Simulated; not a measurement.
# WO2 (element-swapped structure): how the settings move a single-point run, part 3 of 3

Aim: see which settings change the result for WO2 (element-swapped structure), by how much, and at what cost.

Reference level DFT r2SCAN+U, plane waves, PAW, scalar-relativistic, collinear spin. The steps go on from the part before.

### 6 Variant: mp_grid.grid [1, 1, 2]

input.yaml reads:

```yaml
crystal:
  lattice:
    - [4.77918879, 0.0, 0.0]
    - [0.0, 4.77918879, 0.0]
    - [0.0, 0.0, 3.14160776]
  atoms:
    - { symbol: W, position: [0.0, 0.0, 0.0], spin: -1.1 }
    - { symbol: W, position: [0.5, 0.5, 0.5], spin: -1.1 }
    - { symbol: O, position: [0.304, 0.304, 0.0] }
    - { symbol: O, position: [0.696, 0.696, 0.0] }
    - { symbol: O, position: [0.804, 0.196, 0.5] }
    - { symbol: O, position: [0.196, 0.804, 0.5] }
kpoints:
  mp_grid: { grid: [1, 1, 2], shift: [0, 0, 0] }
magnetization:
  spin_polarized: true
scf:
  occupations: { method: fermi_dirac, width: 0.0173 }
hamiltonian:
  pseudopotentials: { kind: paw }
  xc: r2scan
  hubbard:
    projectors: all-electron-ortho-atomic
    sites: [{ species: W, l: d, u_eff: 1.79 }]
basis:
  ecutwfc: 500
output:
  forces: true
  stress: true
  eigenvalues: true
  write_density: true
  write_potential: true
  elf: true
  volumetric_format: npy
```

Command:

```sh
$ dft run input.yaml --threads 1 --pin off --max-ram 2560MiB --backend cpu --events-out ev --progress --plain --runs-dir out
```

The log of the run:

```text
Warning: RAYON_NUM_THREADS=1 ignored (pool sized by the plan → 1); use --threads N
W: projections on atomic orbitals take those of the free atom [Kr 4d10 4f14] 5s2 5p6 5d4 6s2, of charge +0.00 (hamiltonian.pseudopotentials.projection_atoms); the dataset's partial waves leave at most 6.5e-5 of an orbital's norm unspanned inside its sphere
O: projections on atomic orbitals take those of the free atom [He] 2s2 2p4, of charge +0.00 (hamiltonian.pseudopotentials.projection_atoms); the dataset's partial waves leave at most 1.9e-8 of an orbital's norm unspanned inside its sphere
Engine: dft, x86_64-unknown-linux-gnu
Pseudopotentials: kind: paw
Pseudopotential: W, paw, valence charge 14, recommended cutoff 500 eV (meta_gga), W.paw
Pseudopotential: O, paw, valence charge 6, recommended cutoff 500 eV (meta_gga), O.paw
Functional definition: r2SCAN
  parameter k0 = 0.174
  parameter k1 = 0.065
  parameter a1 = 4.9479
  exchange = r2scan_x(k0 = k0, k1 = k1, a1 = a1)
  correlation = r2scan_c
Crystal: 6 atoms, lattice volume = 71.756 Å³
Basis set: ecut = 500 eV, 1851 PW (Γ), exchange–correlation on 144×144×96 points (64 copies of the dense FFT grid, shifted against one another)
Bands: 34, of which v1, the nominal top of the filled ones, is band 26 counted from 1 (25 counted from 0)
Symmetry: 16 space group operations
Space group: P42/mnm (ITA 136), of the structure as read, at distance tolerance 4.2e-5 Å
Magnetic group: BNS 136.495 (UNI 1155), of the structure as read, at distance tolerance 4.2e-5 Å
k-points: 2
Non-local potential: W, projectors of the file, l = 0: 3, l = 1: 2, l = 2: 2, l = 3: 1
Non-local potential: O, projectors of the file, l = 0: 2, l = 1: 2, l = 2: 1
PAW form: soft (Blöchl's): semilocal exchange-correlation on the pseudo side does not see the compensation charge
PAW frozen core: W, regenerated for the run's functional (the file was generated under x = pbe(κ = 0.804, μ = 0.2195149727645171), c = pbe(β = 0.06672455060314922))
PAW frozen core: O, regenerated for the run's functional (the file was generated under x = pbe(κ = 0.804, μ = 0.2195149727645171), c = pbe(β = 0.06672455060314922))
PAW one-centre angular grid: W, 590 points (default); XC on 160 Gauss nodes
PAW one-centre angular grid: O, 302 points (default); XC on 160 Gauss nodes
Initial density: superposition of atomic densities (chi_scale 0.1, normalization cell, long waves kept (reshape's long-wave potential 0.00 eV rms))
Starting moments: Σ|m| = 2.2 μB on 2 of 6 sites
Initial wavefunctions: pseudopotential atomic-orbital guess
Functional: x = r2scan, c = r2scan; τ floored in thin density (d = 2e-4 eV/Å³)
SCF iter   1: F=—  HF=-23066.501064 eV  |F-HF|=—  |Δ(HF+E_count)|=         —  Δρ=6.51e-2 (↑6.51e-2 ↓6.04e-2)  dr2=1.07e1  dr2_τ=3.27e-1  dr2_m=3.43e-1  M=-2.000 μB ∫|m|=2.177 μB  β_m=0.30  ethr=3.10e-3  ⟨swp⟩=6.5  Hψ=563  notcnv=0
preconditioner: auto → Kerker (q_TF=auto, 2.586 Å⁻¹)  [metal: Δε(μ)=0.000 eV  Ē_g=13.258 eV  σ=0.017 eV  W_gap=0.00  n_scr=18 (ndim 8)  ℏωp=26.3 eV  f_vac=0.000  D(μ)=14.45/eV (n_scr^D=266)]
spin=Collinear: Kerker preconditioning applied to the charge; magnetization (m = ρ↑ − ρ↓) channel mixes plain (no charge-response kernel on spin).
SCF iter   2: F=—  HF=-23065.223431 eV  |F-HF|=—  |Δ(HF+E_count)|=    1.28e0  Δρ=3.86e-2 (↑3.86e-2 ↓3.43e-2)  dr2=3.19e0  dr2_τ=5.01e-2  dr2_m=1.84e-1  M=-2.000 μB ∫|m|=2.205 μB  β_m=0.30  ethr=3.10e-3  ⟨swp⟩=2.2  Hψ=262  notcnv=0  defer=9  κ⁻¹=1.0e0(r=1)
SCF iter   3: F=—  HF=-23065.024147 eV  |F-HF|=—  |Δ(HF+E_count)|=   1.99e-1  Δρ=2.21e-2 (↑2.21e-2 ↓2.02e-2)  dr2=3.08e-1  dr2_τ=4.34e-2  dr2_m=1.02e-1  M=-2.000 μB ∫|m|=2.284 μB  β_m=0.30  ethr=3.10e-3  ⟨swp⟩=2.2  Hψ=242  notcnv=0  defer=11  κ⁻¹=5.5e-3(r=2)
SCF iter   4: F=—  HF=-23065.232691 eV  |F-HF|=—  |Δ(HF+E_count)|=   2.09e-1  Δρ=1.16e-2 (↑1.16e-2 ↓9.32e-3)  dr2=4.06e-2  dr2_τ=2.79e-3  dr2_m=6.15e-2  M=-2.000 μB ∫|m|=2.335 μB  β_m=1.00  ethr=5.92e-4  ⟨swp⟩=3.0  Hψ=283  notcnv=0  defer=11  κ⁻¹=4.0e-4(r=3)
SCF iter   5: F=—  HF=-23065.379155 eV  |F-HF|=—  |Δ(HF+E_count)|=   1.46e-1  Δρ=3.99e-3 (↑2.87e-3 ↓3.99e-3)  dr2=1.79e-2  dr2_τ=6.31e-4  dr2_m=3.56e-3  M=-2.000 μB ∫|m|=2.456 μB  β_m=1.00  ethr=7.81e-5  ⟨swp⟩=3.0  Hψ=262  notcnv=0  defer=11  κ⁻¹=4.0e-5(r=4)
SCF iter   6: F=—  HF=-23065.395387 eV  |F-HF|=—  |Δ(HF+E_count)|=   1.62e-2  Δρ=9.70e-4 (↑8.80e-4 ↓9.70e-4)  dr2=8.66e-4  dr2_τ=1.83e-4  dr2_m=3.50e-4  M=-2.000 μB ∫|m|=2.495 μB  β_m=1.00  ethr=3.43e-5  ⟨swp⟩=2.0  Hψ=245  notcnv=0  defer=11  κ⁻¹=5.9e-6(r=5)
SCF iter   7: F=—  HF=-23065.406001 eV  |F-HF|=—  |Δ(HF+E_count)|=   1.06e-2  Δρ=1.06e-3 (↑4.52e-4 ↓1.06e-3)  dr2=1.44e-3  dr2_τ=2.24e-5  dr2_m=9.74e-5  M=-2.000 μB ∫|m|=2.516 μB  β_m=1.20  ethr=1.66e-6  ⟨swp⟩=2.2  Hψ=249  notcnv=0  defer=11
Mixer restart at iter 7: flushing history
spin-set hold released at iteration 7 (site moments contracting): the magnetisation degrees of freedom join the quasi-Newton model from the next iteration; the mixer history was flushed
SCF iter   8: F=—  HF=-23065.411229 eV  |F-HF|=—  |Δ(HF+E_count)|=   5.23e-3  Δρ=5.32e-4 (↑3.14e-4 ↓5.32e-4)  dr2=4.73e-4  dr2_τ=1.07e-5  dr2_m=1.91e-5  M=-2.000 μB ∫|m|=2.531 μB  β_m=1.20  ethr=1.66e-6  ⟨swp⟩=2.0  Hψ=194  notcnv=0  defer=11  κ⁻¹=1.0e0(r=1)
SCF iter   9: F=—  HF=-23065.417497 eV  |F-HF|=—  |Δ(HF+E_count)|=   6.27e-3  Δρ=3.07e-4 (↑2.57e-4 ↓3.07e-4)  dr2=1.12e-4  dr2_τ=3.28e-6  dr2_m=1.10e-6  M=-2.000 μB ∫|m|=2.554 μB  β_m=1.20  ethr=9.10e-7  ⟨swp⟩=2.0  Hψ=248  notcnv=0  defer=11  κ⁻¹=1.7e-2(r=2)
[... 6 lines left out ...]
SCF 1 converged in 15 iterations: F = -23065.417862 eV  dr2 = 6.34e-8
Symmetry: 8 space group operations
Initial density: read from a saved state, or passed on in memory by an earlier SCF of this step, an earlier step, the calling program or the single point that the run made first
Starting moments: Σ|m| = 2.2 μB on 2 of 6 sites; this step starts from the density that it was given
Initial wavefunctions: those read from a saved state, or passed on in memory by an earlier step or the calling program
[... 2 lines left out ...]
preconditioner: auto → Resta (q_TF=auto, 2.586 Å⁻¹)  ε∞=5.7  [insulator: Δε(μ)=0.755 eV  Ē_g=12.166 eV  σ=0.017 eV  W_gap=0.50  n_scr=18 (ndim 8)  ℏωp=26.3 eV  f_vac=0.027  D(μ)=14.45/eV (n_scr^D=266)  ε∞_Penn≈5.7]
spin=Collinear: Resta preconditioning applied to the charge; magnetization (m = ρ↑ − ρ↓) channel mixes plain (no charge-response kernel on spin).
[... 6 lines left out ...]
SCF 2 converged in 7 iterations: F = -23065.468812 eV  dr2 = 2.20e-9
[... 2 lines left out ...]
preconditioner: auto → Resta (q_TF=auto, 2.586 Å⁻¹)  ε∞=5.7  [insulator: Δε(μ)=0.438 eV  Ē_g=12.183 eV  σ=0.017 eV  W_gap=1.00  n_scr=18 (ndim 8)  ℏωp=26.3 eV  f_vac=0.027  D(μ)=0.00/eV (n_scr^D=0)  ε∞_Penn≈5.7]
spin=Collinear: Resta preconditioning applied to the charge; magnetization (m = ρ↑ − ρ↓) channel mixes plain (no charge-response kernel on spin).
[... 1 line left out ...]
SCF 3 converged in 2 iterations: F = -23065.468812 eV  dr2 = 4.60e-10
Symmetry: 4 space group operations
[... 2 lines left out ...]
spin=Collinear: Resta preconditioning applied to the charge; magnetization (m = ρ↑ − ρ↓) channel mixes plain (no charge-response kernel on spin).
[... 3 lines left out ...]
an SCF along what the orbitals of the run's state read of its open shells (or to have them read: on a GPU, or by another smearing), with 12 of the crystal's symmetry operations given up, reached no lower state that the run goes on to. This is no proof of a minimum
[... 2 lines left out ...]
spin=Collinear: Resta preconditioning applied to the charge; magnetization (m = ρ↑ − ρ↓) channel mixes plain (no charge-response kernel on spin).
[... 6 lines left out ...]
this SCF's setup event announced max_iter 8: a cap that the engine derives, which gives way to 172 iterations because this look along open shells stands lower than the state that it set out from. From here on the SCF can send more iterations than it announced.
[... 1 line left out ...]
SCF 4 converged in 8 iterations: F = -23065.721365 eV  dr2 = 3.72e-9
[... 2 lines left out ...]
preconditioner: auto → Resta (q_TF=auto, 2.586 Å⁻¹)  ε∞=5.5  [insulator: Δε(μ)=0.460 eV  Ē_g=12.361 eV  σ=0.017 eV  W_gap=1.00  n_scr=18 (ndim 8)  ℏωp=26.3 eV  f_vac=0.028  D(μ)=0.00/eV (n_scr^D=0)  ε∞_Penn≈5.5]
spin=Collinear: Resta preconditioning applied to the charge; magnetization (m = ρ↑ − ρ↓) channel mixes plain (no charge-response kernel on spin).
[... 1 line left out ...]
SCF 5 converged in 2 iterations: F = -23065.721365 eV  dr2 = 1.80e-9
[... 2 lines left out ...]
spin=Collinear: Resta preconditioning applied to the charge; magnetization (m = ρ↑ − ρ↓) channel mixes plain (no charge-response kernel on spin).
[... 6 lines left out ...]
this SCF's setup event announced max_iter 8: a cap that the engine derives, which gives way to 162 iterations because this look along open shells stands lower than the state that it set out from. From here on the SCF can send more iterations than it announced.
[... 1 line left out ...]
SCF 6 converged in 8 iterations: F = -23065.860580 eV  dr2 = 1.73e-9
[... 2 lines left out ...]
preconditioner: auto → Resta (q_TF=auto, 2.586 Å⁻¹)  ε∞=5.5  [insulator: Δε(μ)=0.133 eV  Ē_g=12.434 eV  σ=0.017 eV  W_gap=0.96  n_scr=18 (ndim 8)  ℏωp=26.3 eV  f_vac=0.030  D(μ)=1.19/eV (n_scr^D=4)  ε∞_Penn≈5.5]
spin=Collinear: Resta preconditioning applied to the charge; magnetization (m = ρ↑ − ρ↓) channel mixes plain (no charge-response kernel on spin).
[... 1 line left out ...]
SCF 7 converged in 2 iterations: F = -23065.860580 eV  dr2 = 2.45e-9
[... 2 lines left out ...]
preconditioner: auto → Resta (q_TF=auto, 2.586 Å⁻¹)  ε∞=5.5  [insulator: Δε(μ)=0.133 eV  Ē_g=12.434 eV  σ=0.017 eV  W_gap=0.96  n_scr=18 (ndim 8)  ℏωp=26.3 eV  f_vac=0.030  D(μ)=1.20/eV (n_scr^D=4)  ε∞_Penn≈5.5]
spin=Collinear: Resta preconditioning applied to the charge; magnetization (m = ρ↑ − ρ↓) channel mixes plain (no charge-response kernel on spin).
[... 3 lines left out ...]
SCF iter   5: F=-23065.972644 eV  HF=-23065.972644 eV  |F-HF|=4.41e-7  |Δ(HF+E_count)|=   2.61e-5  Δρ=1.80e-5 (↑1.62e-5 ↓1.80e-5)  dr2=7.00e-7  dr2_τ=2.01e-8  dr2_m=5.48e-8  M=-4.000 μB ∫|m|=4.559 μB  ethr=2.52e-8  ⟨swp⟩=1.0  Hψ=391  notcnv=0
SCF iter   6: F=-23065.972644 eV  HF=-23065.972644 eV  |F-HF|=4.78e-9  |Δ(HF+E_count)|=   1.44e-7  Δρ=2.40e-6 (↑1.97e-6 ↓2.40e-6)  dr2=9.68e-9  dr2_τ=2.95e-10  dr2_m=1.04e-9  M=-4.000 μB ∫|m|=4.559 μB  ethr=1.92e-10  ⟨swp⟩=1.5  Hψ=378  notcnv=0
SCF iter   7: F=-23065.972644 eV  HF=-23065.972644 eV  |F-HF|=4.71e-9  |Δ(HF+E_count)|=  1.16e-10  Δρ=2.39e-6 (↑1.97e-6 ↓2.39e-6)  dr2=9.60e-9  dr2_τ=2.92e-10  dr2_m=1.05e-9  M=-4.000 μB ∫|m|=4.559 μB  ethr=1.86e-11  ⟨swp⟩=1.0  Hψ=465  notcnv=0
SCF 8 converged in 7 iterations: F = -23065.972644 eV  dr2 = 9.60e-9
iter 1 solved again at ethr=1.85e-11 eV; its pass at ethr=3.10e-3 eV (dr2=9.63e-9 eV) is discarded
SCF iter   1: F=-23065.972644 eV  HF=-23065.972644 eV  |F-HF|=4.70e-9  |Δ(HF+E_count)|=         —  Δρ=2.39e-6 (↑1.97e-6 ↓2.39e-6)  dr2=9.60e-9  dr2_τ=2.92e-10  dr2_m=1.05e-9  M=-4.000 μB ∫|m|=4.559 μB  β_m=1.20  ethr=1.85e-11  ⟨swp⟩=2.2  Hψ=498  notcnv=0
preconditioner: auto → Resta (q_TF=auto, 2.586 Å⁻¹)  ε∞=5.4  [insulator: Δε(μ)=0.322 eV  Ē_g=12.539 eV  σ=0.017 eV  W_gap=1.00  n_scr=18 (ndim 8)  ℏωp=26.3 eV  f_vac=0.029  D(μ)=0.01/eV (n_scr^D=0)  ε∞_Penn≈5.4]
spin=Collinear: Resta preconditioning applied to the charge; magnetization (m = ρ↑ − ρ↓) channel mixes plain (no charge-response kernel on spin).
SCF iter   2: F=-23065.972644 eV  HF=-23065.972644 eV  |F-HF|=2.81e-9  |Δ(HF+E_count)|=  9.35e-10  Δρ=1.44e-6 (↑1.22e-6 ↓1.44e-6)  dr2=5.39e-9  dr2_τ=3.98e-11  dr2_m=7.15e-11  M=-4.000 μB ∫|m|=4.559 μB  ethr=1.85e-11  ⟨swp⟩=9.5  Hψ=770  notcnv=0
SCF 9 converged in 2 iterations: F = -23065.972644 eV  dr2 = 5.39e-9
iter 1 solved again at ethr=1.04e-11 eV; its pass at ethr=1.92e-6 eV (dr2=5.39e-9 eV) is discarded
SCF iter   1: F=-23065.972644 eV  HF=-23065.972644 eV  |F-HF|=2.80e-9  |Δ(HF+E_count)|=         —  Δρ=1.44e-6 (↑1.22e-6 ↓1.44e-6)  dr2=5.39e-9  dr2_τ=3.98e-11  dr2_m=7.15e-11  M=-4.000 μB ∫|m|=4.559 μB  ethr=1.04e-11  ⟨swp⟩=1.0  Hψ=639  notcnv=0
spin=Collinear: Resta preconditioning applied to the charge; magnetization (m = ρ↑ − ρ↓) channel mixes plain (no charge-response kernel on spin).
SCF iter   2: F=-23065.972626 eV  HF=-23065.972649 eV  |F-HF|=2.37e-5  |Δ(HF+E_count)|=   5.03e-6  Δρ=8.64e-5 (↑5.80e-5 ↓8.64e-5)  dr2=2.69e-5  dr2_τ=4.39e-7  dr2_m=3.01e-7  M=-4.000 μB ∫|m|=4.559 μB  ethr=1.92e-6  ⟨swp⟩=1.0  Hψ=427  notcnv=0
SCF iter   3: F=-23065.972644 eV  HF=-23065.972644 eV  |F-HF|=2.58e-9  |Δ(HF+E_count)|=   5.10e-6  Δρ=4.99e-6 (↑2.00e-6 ↓4.99e-6)  dr2=2.25e-8  dr2_τ=1.04e-9  dr2_m=3.88e-9  M=-4.000 μB ∫|m|=4.559 μB  ethr=1.92e-10  ⟨swp⟩=2.0  Hψ=375  notcnv=0
an SCF along what the orbitals of the run's state read of its open shells (or to have them read: on a GPU, or by another smearing), with 12 of the crystal's symmetry operations given up, reached no lower state that the run goes on to. This is no proof of a minimum
SCF converged after 2 iterations
Magnetization: -4.0000 μB (24.0000 up, 28.0000 down)
Absolute magnetization: 4.5599 μB (∫|ρ↑−ρ↓|, with the PAW one-centre terms)
Spin contamination: 0.0724 ħ² per cell (⟨S²⟩ above its minimum at these occupations)
Per-site moments (μB) at R_I (Å): [(-1.221656629016441, 0.8475527179365165), (-1.0253217172445164, 0.8475527179365167), (0.010364318275304011, 0.8475527179365165), (0.010364318275304046, 0.8475527179365169), (0.08887389962309256, 0.8475527179365167), (0.08887389962309268, 0.8475527179365167)]
Free energy (F): -23065.972644 eV
Harris-Foulkes:  -23065.972644 eV  (|F-HF|=2.81e-9)
Internal energy: -23065.972628 eV  (E = F + TS)
E sigma→0 (E₀):  -23065.972636 eV
Entropy (-TS):   -0.000016 eV (-0.003 meV/atom)
Fermi energy:    12.835338 eV
--- Per-component energies (eV) ---
  E_band       = -438.578878
  E_kinetic    = 1605.136282
  E_local      = -3217.000179  (includes V_loc(G=0)·N_el)
  E_nonlocal   = 193.356240
  E_hartree    = 1140.160887
  E_xc         = -788.039140
  E_vxc        = -936.805169  (∫ρ·V_xc dr)
  E_hubbard    = 2.849842  (on-site DFT+U / exact-exchange correction)
  E_vhub       = -1.450017  (the Hubbard potential's part of the band-sum identity)
  E_paw        = -17827.729513  (= ΣΔE_a)
  E_vpaw       = -415.714047  (= ΣTr[D̂ρ^β])
  E_aug_tail   = 0.003991  (compensation charges beyond the density's cutoff)
  E_vtau       = 53.571841  (kinetic-family band-sum trace: ∫τ·v_τ [+ j·A + Jᵃ·Aᵃ] dr)
  E_ewald      = -4173.407377
  E_core_change = -1.303661  (= ΣΔE_core)
  E_smearing   = -0.000016  (= −TS)
  E_closure    = -0.000000  (closes the sum)
  Σ components = -23065.972644   (vs F -23065.972644, Δ=0.00e0)
--- Forces (eV/Å), atoms counted from 1 ---
  atom   1  W      0.00000000     0.00000000     0.00000000
  atom   2  W      0.00000000     0.00000000     0.00000000
  atom   3  O      0.82877398     0.82860220     0.00000000
  atom   4  O     -0.82877398    -0.82860220     0.00000000
  atom   5  O     -0.42172639     0.42156302     0.00000000
  atom   6  O      0.42172639    -0.42156302     0.00000000
  max |Σ_I F_I| component: 1.11e-16 eV/Å
--- Stress (GPa, compression-positive) ---
      -13.233422       4.232600       0.000000
        4.232600     -13.232582       0.000000
        0.000000       0.000000      12.287048
  P = ⅓ Tr σ = -4.7263 GPa (-47.263 kbar)
--- Band table (eV) ---
  k-point 0 ↑: bands = ["-64.2690", "-63.0880", "-27.9112", "-27.5619", "-27.2054", "-26.6236", "-26.3503", "-26.2940", "-9.0884", "-8.1004", "-7.3722", "-7.1803", "3.9929", "4.5053", "5.5697", "5.9427", "6.1013", "7.6016", "7.6152", "7.9371", "9.0035", "9.2244", "9.3035", "9.8419", "14.1585", "14.7313", "14.8498", "14.8507", "15.4756", "17.0480", "17.2699", "17.7481", "19.8350", "20.2849"]
  k-point 1 ↑: bands = ["-64.2571", "-63.0757", "-27.8874", "-27.5360", "-27.4872", "-26.7008", "-26.6040", "-26.2152", "-7.9011", "-7.8363", "-7.7366", "-7.6368", "5.4240", "5.6137", "5.9787", "6.1669", "6.5951", "6.6493", "7.1545", "7.2518", "7.6083", "7.9878", "8.5556", "8.7393", "14.8339", "15.6931", "16.0961", "16.1168", "16.2047", "16.8570", "18.3972", "18.7620", "19.1211", "19.4791"]
  k-point 0 ↓: bands = ["-65.2392", "-64.2303", "-29.0799", "-28.9993", "-28.7947", "-28.1453", "-28.0558", "-28.0155", "-9.0545", "-8.0718", "-7.1683", "-7.1409", "3.1367", "3.7591", "4.8195", "5.6443", "5.8038", "7.6111", "7.7152", "7.9891", "9.0982", "9.3741", "9.4492", "10.0364", "10.3939", "10.8510", "11.7189", "11.7564", "12.3030", "15.3238", "15.9698", "16.1640", "18.9995", "19.3960"]
  k-point 1 ↓: bands = ["-65.2285", "-64.2189", "-29.1190", "-29.0539", "-28.9338", "-28.3584", "-28.1243", "-27.9907", "-7.7350", "-7.7313", "-7.6698", "-7.6267", "4.9181", "5.2074", "5.7287", "5.7817", "5.8738", "5.9571", "7.0602", "7.1077", "7.3129", "7.4750", "8.6438", "8.6555", "11.8915", "12.4344", "12.6745", "12.9962", "13.5449", "13.9452", "17.3172", "18.0296", "18.0391", "18.5862"]
Occupation matrices written to <dir>
```

Wall time 81 s (1 thread of Intel Xeon Platinum 8559C (Emerald Rapids), shared host); peak memory 0.51 GiB.

Changing the k-point mesh moves the energy by +88.1 meV/atom, and the pressure goes from -5.1 to -4.7 GPa, the absolute moment goes from 4.27 to 4.56 μB and the largest force goes from 0.43 to 1.17 eV/Å. Sampling errors of the energy have no fixed sign. Its first SCF ended 0.555 eV higher; the search for a lower state found the one reported. These settings are too coarse to quote as the system's properties.

### 7 Comparison

What follows sums up all 3 parts.

```tsv
run	ending	energy change	pressure (GPa)	abs. moment (μB)	force (eV/Å)	cycles	time
reference	converged	0	-5.1	4.27	0.43	18	42 s
1: lower_state_search standard	converged	0.0 meV/atom	-5.1	4.27	0.43	42	59 s
2: lower_state_search standard, xc pbesol	converged	not comparable	-7.8	4.24	0.18	16	8.8 s
3: symmetry.detect false, hubbard.sites [{species: W, l: d, u_eff: 3.0}], hubbard.double_counting amf, projectors left out	converged	-704.5 meV/atom (U changed: no physical gain or loss)	-4.5	4.01	0.70	20	2.1 min
4: mp_grid.grid [1, 1, 2]	converged	+88.1 meV/atom	-4.7	4.56	1.17	60	81 s
```

Times don't compare one to one where runs were asked for different outputs or read a saved state (see the inputs); cycles may leave out searches for a lower state.

Residual by cycle in the longest SCF loop of each run; runs are numbered as in the table. The quantity is the density residual dr2, in eV.

```tsv
cycle	reference	run 1	run 2	run 3	run 4
1	10.3	10.3	8.28	9.85	10.7
3	0.342	0.346	0.228	0.28	0.308
4	0.132	0.08	0.0425	0.061	0.0406
6	0.00828	0.00533	0.0508	0.151	8.7e-4
8	0.00179	0.00226	0.1	0.144	4.7e-4
10	1.5e-4	0.00157	0.0315	0.021	4.1e-5
11	6.0e-5	8.4e-4	0.00238	0.00935	1.7e-5
13	1.1e-5	1.7e-4	7.4e-5	5.3e-4	9.5e-7
15	1.7e-6	6.9e-6	2.1e-7	5.9e-5	6.3e-8
17	1.7e-7	1.4e-6	-	2.8e-6	-
18	1.8e-8	2.6e-7	-	1.2e-6	-
20	-	1.5e-8	-	5.8e-8	-
```

**Reading.** Of the converged runs whose energies compare with the reference's, «mp_grid.grid [1, 1, 2]» moves the energy most (+88.1 meV/atom). A changed U is a change of model: its shifts are not errors of convergence.

The reference is no final answer either: its magnetic state comes from one start and may not be the lowest; the structure is made up and not relaxed.
